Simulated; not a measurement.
Level of theory: DFT PBE, scalar-relativistic, plane waves, PAW. Settings: cutoff 420 eV, Γ-centred meshes spaced at most about 0.3 Å⁻¹, and about 0.25 Å⁻¹ or finer for metals (2π included), Gaussian smearing. Spin is collinear.

These are static total energies at zero pressure.

Task: Which of these relaxed structures of CsLiCr2Te2S3 is the lowest in energy?
A.
(parallel moments up to 2.4 μB, with smaller opposite ones on S and Te)
```
CELL_PARAMETERS angstrom
4.25205 0.00000 0.00000
0.00000 5.35406 0.00000
0.00000 0.00000 10.32803
ATOMIC_POSITIONS crystal
Cs 0.00000 0.00000 0.00000
Li 0.00000 0.00000 0.50000
Cr 0.50000 0.50000 0.78235
Cr 0.50000 0.50000 0.21765
Te 0.50000 0.00000 0.69371
Te 0.50000 0.00000 0.30629
S 0.50000 0.50000 0.00000
S 0.00000 0.50000 0.70980
S 0.00000 0.50000 0.29020
```

B.
(parallel moments up to 2.6 μB, with smaller opposite ones on Te)
```
CELL_PARAMETERS angstrom
7.28961 -2.10433 0.00000
7.28961 2.10433 0.00000
-2.51544 0.00000 7.28714
ATOMIC_POSITIONS crystal
Cs 0.50000 0.50000 0.00000
Li 0.00000 0.00000 0.50000
Cr 0.32870 0.32870 0.43300
Cr 0.67130 0.67130 0.56700
Te 0.80672 0.80672 0.17427
Te 0.19328 0.19328 0.82573
S 0.16358 0.16358 0.39713
S 0.83642 0.83642 0.60287
S 0.50000 0.50000 0.50000
```

Result: B. The other, A, lies 119 meV/atom higher. Forms: B C2/m; A Pmmm. Counting S or Te atoms around Cr, Cs and Li (for each partner element, those within 1.25 times its shortest distance or 1.15 times the sum of covalent radii, where it is the nearest in units of that sum or under 1.3; a plus sign parts groups by distance over the sum of covalent radii): B has Cs 12, Li 2+2, Cr 6; A has Cs 8+4, Li 4, Cr 5. Both come from invented guesses. The lowest form computed isn't among them: it has space group P1 (No. 1), 24.1 Å³/atom and lies 70 meV/atom below the best shown.

Spin–orbit coupling, which can matter for Te, is left out. No Hubbard U is applied to the 3d shell of Cr. Another magnetic order may lie lower. Cells relaxed within their symmetry can be saddle points. Some structure types and database cells were kept out of the candidates from the start, so a known form may be missing.
